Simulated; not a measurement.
Eigenvalues along a path: ZrN (rocksalt type)

```yaml
crystal:
  lattice:
    - [0.00000, 1.87874, 1.87874]
    - [1.87874, 0.00000, 1.87874]
    - [1.87874, 1.87874, 0.00000]
  atoms:
    - { symbol: Zr, position: [0.00000, 0.00000, 0.00000] }
    - { symbol: N, position: [0.50000, 0.50000, 0.50000] }
```

The cell comes from a relaxation on PAW files under the same functional, begun from a prototype that needn't be the stable phase.

Computed with an electronic-structure code; functional r²SCAN, scalar-relativistic. Settings: a Γ-centred 15×15×15 k mesh, Fermi–Dirac smearing of 0.05 eV, no spin polarisation. Methods: LAPW: all electrons, basis error target 1 meV/atom.

This run: volume at 0.55 of the series' base cell.

Path points, in fractions of the reciprocal vectors: Γ (0.000, 0.000, 0.000), X (0.500, 0.000, 0.500), U (0.625, 0.250, 0.625), K (0.375, 0.375, 0.750), L (0.500, 0.500, 0.500), W (0.500, 0.250, 0.750). The distance column jumps between branches of the path. Levels in eV from the Fermi level; bands 15 to 21, counted from the lowest band of the run. The gap is zero, the pressure 538.2 GPa.

```
# k(1/Å) point b15 b16 b17 b18 b19 b20 b21
0.000 Γ -17.90 -3.38 -3.38 -3.38 -0.85 -0.85 -0.85
0.209 - -17.43 -4.74 -3.62 -3.62 -1.29 -0.15 -0.15
0.418 - -16.42 -6.97 -3.91 -3.91 -2.31 1.46 1.46
0.627 - -15.87 -8.24 -3.93 -3.93 -3.52 3.53 3.53
0.836 - -16.63 -7.60 -4.65 -3.67 -3.67 5.10 5.80
1.045 - -18.08 -5.73 -5.60 -3.21 -3.21 5.88 7.93
1.254 - -19.42 -6.30 -3.57 -2.68 -2.68 6.64 9.48
1.463 - -20.31 -6.72 -2.25 -2.25 -1.80 7.21 10.20
1.672 X -20.62 -6.87 -2.08 -2.08 -1.08 7.42 10.36
1.746 - -20.56 -6.83 -2.18 -2.10 -1.11 7.56 10.27
1.820 - -20.39 -6.72 -2.47 -2.14 -1.18 7.93 10.00
1.894 - -20.12 -6.55 -2.89 -2.18 -1.31 8.51 9.61
1.968 - -19.78 -6.36 -3.42 -2.20 -1.48 9.14 9.25
2.042 - -19.38 -6.18 -4.00 -2.14 -1.68 8.63 9.29
2.116 - -18.96 -6.08 -4.60 -1.95 -1.93 8.10 8.86
2.189 - -18.51 -6.09 -5.21 -2.20 -1.58 7.56 8.38
2.263 U -18.05 -6.22 -5.80 -2.49 -1.02 7.02 7.87
3.287 K -18.05 -6.22 -5.80 -2.49 -1.02 7.02 7.87
3.509 - -16.65 -7.36 -7.13 -3.41 1.51 5.45 6.21
3.731 - -15.30 -8.45 -8.26 -4.26 3.98 4.54 4.61
3.952 - -14.25 -9.09 -8.90 -4.86 2.66 2.99 6.88
4.174 - -14.10 -8.94 -8.63 -5.10 1.51 1.65 6.21
4.396 - -14.94 -7.69 -7.66 -4.92 0.56 0.57 3.80
4.618 - -16.19 -6.13 -5.97 -4.38 -0.22 -0.16 1.51
4.839 - -17.37 -4.36 -4.27 -3.71 -0.69 -0.66 -0.12
5.061 Γ -17.90 -3.38 -3.38 -3.38 -0.85 -0.85 -0.85
5.242 - -17.54 -3.92 -3.92 -3.87 -0.61 -0.61 -0.60
5.423 - -16.66 -5.07 -5.07 -4.94 -0.11 0.01 0.01
5.604 - -15.60 -6.32 -6.32 -6.16 0.52 0.95 0.95
5.785 - -14.58 -7.45 -7.45 -7.36 1.39 2.17 2.17
5.966 - -13.67 -8.46 -8.38 -8.38 2.58 3.61 3.61
6.147 - -12.89 -9.42 -9.07 -9.07 4.09 5.14 5.14
6.328 - -12.23 -10.21 -9.49 -9.49 5.81 6.45 6.45
6.509 L -11.89 -10.60 -9.63 -9.63 7.01 7.01 7.03
6.657 - -12.55 -10.39 -9.50 -8.90 6.20 6.73 7.09
6.805 - -13.66 -9.97 -8.96 -7.63 4.93 5.97 7.32
6.953 - -14.70 -9.60 -7.92 -6.34 3.78 4.98 7.70
7.100 - -15.57 -9.25 -6.64 -5.22 2.90 3.97 8.22
7.248 - -16.23 -8.88 -5.39 -4.38 2.35 3.11 8.87
7.396 - -16.69 -8.54 -4.39 -3.89 2.14 2.51 9.57
7.544 - -16.95 -8.29 -3.80 -3.67 2.12 2.22 10.17
7.692 W -17.04 -8.20 -3.62 -3.62 2.14 2.14 10.42
7.796 - -17.21 -7.96 -4.15 -3.11 1.10 3.30 10.42
7.901 - -17.68 -7.30 -4.70 -2.64 0.21 4.54 10.41
8.005 - -18.31 -6.36 -5.24 -2.21 -0.53 5.82 10.40
8.110 - -19.00 -5.76 -5.26 -1.84 -1.12 7.10 10.17
8.214 - -19.64 -6.21 -4.14 -1.55 -1.52 8.30 9.23
8.319 - -20.16 -6.57 -3.11 -1.85 -1.28 8.35 9.34
8.423 - -20.50 -6.79 -2.36 -2.02 -1.13 7.68 10.08
8.528 X -20.62 -6.87 -2.08 -2.08 -1.08 7.42 10.36
```

Cost: the run behind this (2 atoms in its input) took 22 s of wall time on one thread of Arm Neoverse V2, with a peak memory of 0.45 GiB. Launch command: `dft run input.yaml --threads 1 --pin off --max-ram 2048MiB --backend cpu --events-out ev --progress --plain --runs-dir out`. The host was shared, so the time is rough. The program was a development build.
